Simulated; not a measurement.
## ScMn2 single point

Input file of the program:

```yaml
crystal:
  lattice:
    - [0.053165, 3.373345, 3.45523]
    - [3.383873, 0.041563, 3.466833]
    - [3.396906, 3.39798, 0.02853]
  atoms:
    - { symbol: Mn, position: [0.641549, 0.630635, 0.58701] }
    - { symbol: Mn, position: [0.126626, 0.621371, 0.641846] }
    - { symbol: Mn, position: [0.630162, 0.62343, 0.1215] }
    - { symbol: Mn, position: [0.629523, 0.102864, 0.637225] }
    - { symbol: Sc, position: [0.975181, 0.017473, 0.033914] }
    - { symbol: Sc, position: [0.206023, 0.229635, 0.280028] }
kpoints:
  mp_grid: { grid: [5, 5, 5], shift: [0.0, 0.5, 0.0] }
magnetization:
  spin_polarized: false
scf:
  occupations: { method: fermi_dirac, width: 0.0845 }
  lower_state_search: "off"
  max_iter: 200
hamiltonian:
  pseudopotentials: { kind: paw }
  xc: { exchange: r2scan, correlation: pbe }
basis:
  ecutwfc: 500
  fft_grid_basis: typed
output:
  forces: true
  stress: true
  eigenvalues: true
  bader: true
  populations: true
  elf: true
  write_potential: true
  volumetric_format: npy
  dos:
    e_range: [-12, 8]
    de: 0.05
    projected: { site_lists: { Mn: [Mn], Sc: [Sc] } }
checkpoint:
  read: saved_state
```

The run starts from an earlier solution of this cell. 

Parts of the output:

```
Pseudopotentials: kind: paw
Pseudopotential: Mn, paw, valence charge 15, recommended cutoff 500 eV (meta_gga), Mn.paw
Pseudopotential: Sc, paw, valence charge 11, recommended cutoff 500 eV (meta_gga), Sc.paw
Functional definition: unnamed
  exchange = r2scan_x
  correlation = pbe_c
Crystal: 6 atoms, lattice volume = 78.016 Å³
Basis set: ecut = 500 eV, 1985 PW (Γ), exchange–correlation on 144×144×144 points (64 copies of the dense FFT grid, shifted against one another)
Bands: 50, of which v1, the nominal top of the filled ones, is band 41 counted from 1 (40 counted from 0)
Symmetry: 1 space group operations
Space group: P1 (ITA 1), of the structure as read, at distance tolerance 4.3e-5 Å
k-points: 63 of 125 (time reversal used)
Initial density: read from a saved state, or passed on in memory by an earlier SCF of this step, an earlier step, the calling program or the single point that the run made first
Functional: x = r2scan, c = pbe(β = 0.0667); τ floored in thin density (d = 2e-4 eV/Å³)
SCF iter   1: F=-19892.6604 eV  Δρ=3.35e-3  dr2=2.64e-3  dr2_τ=9.10e-3
SCF iter   2: F=-19892.6437 eV  Δρ=5.18e-3  dr2=2.22e-2  dr2_τ=5.79e-4  recentre
SCF iter   3: F=-19892.6624 eV  Δρ=2.66e-3  dr2=1.65e-3  dr2_τ=7.64e-4
SCF iter   4: F=-19892.6636 eV  Δρ=1.63e-3  dr2=2.78e-4  dr2_τ=3.68e-4
SCF iter   5: F=-19892.6637 eV  Δρ=2.79e-4  dr2=5.94e-5  dr2_τ=1.22e-5
SCF iter   6: F=-19892.6638 eV  Δρ=1.91e-4  dr2=1.48e-5  dr2_τ=1.51e-6
SCF iter   7: F=-19892.6638 eV  Δρ=1.66e-4  dr2=1.23e-5  dr2_τ=1.53e-6
SCF iter   8: F=-19892.6637 eV  Δρ=2.53e-4  dr2=5.51e-5  dr2_τ=8.44e-7  recentre
SCF iter   9: F=-19892.6638 eV  Δρ=5.84e-5  dr2=1.93e-6  dr2_τ=1.53e-7
SCF iter  10: F=-19892.6638 eV  Δρ=4.89e-5  dr2=2.11e-6  dr2_τ=4.36e-8
SCF iter  11: F=-19892.6638 eV  Δρ=1.04e-5  dr2=7.93e-8  dr2_τ=3.61e-9
Free energy (F): -19892.6638 eV
Harris-Foulkes:  -19892.6638 eV  (|F-HF|=2.09e-9)
Internal energy: -19892.5233 eV  (E = F + TS)
E sigma→0 (E₀):  -19892.5935 eV
Entropy (-TS):   -0.1405 eV (-23.416 meV/atom)
Fermi energy:    17.1203 eV
--- Forces (eV/Å), atoms counted from 1 ---
  atom   1  Mn     1.5023     0.4874    -1.5420
  atom   2  Mn    -0.8850    -0.0123    -0.2440
  atom   3  Mn     0.5754    -0.3057    -0.2262
  atom   4  Mn     0.7899    -0.5945    -0.4454
  atom   5  Sc    -1.9866    -0.6250    -0.0666
  atom   6  Sc     0.0040     1.0500     2.5242
--- Stress (GPa, compression-positive) ---
       11.4543      -1.1878      -0.0662
       -1.1878      11.1088       0.1164
       -0.0662       0.1164      10.7130
  P = ⅓ Tr σ = 11.0920 GPa (110.920 kbar)
```

Origin: a cell with some sites substituted, so it need not be a known compound. Caveats: no spin polarisation, so a magnetic state may lie lower; the k mesh is coarse if the cell is a metal; atoms or cell far from equilibrium.

Timing: the run behind this (6 atoms in its input) needed 3.9 min (wall time) on one thread (processor not recorded). The program was a development build.
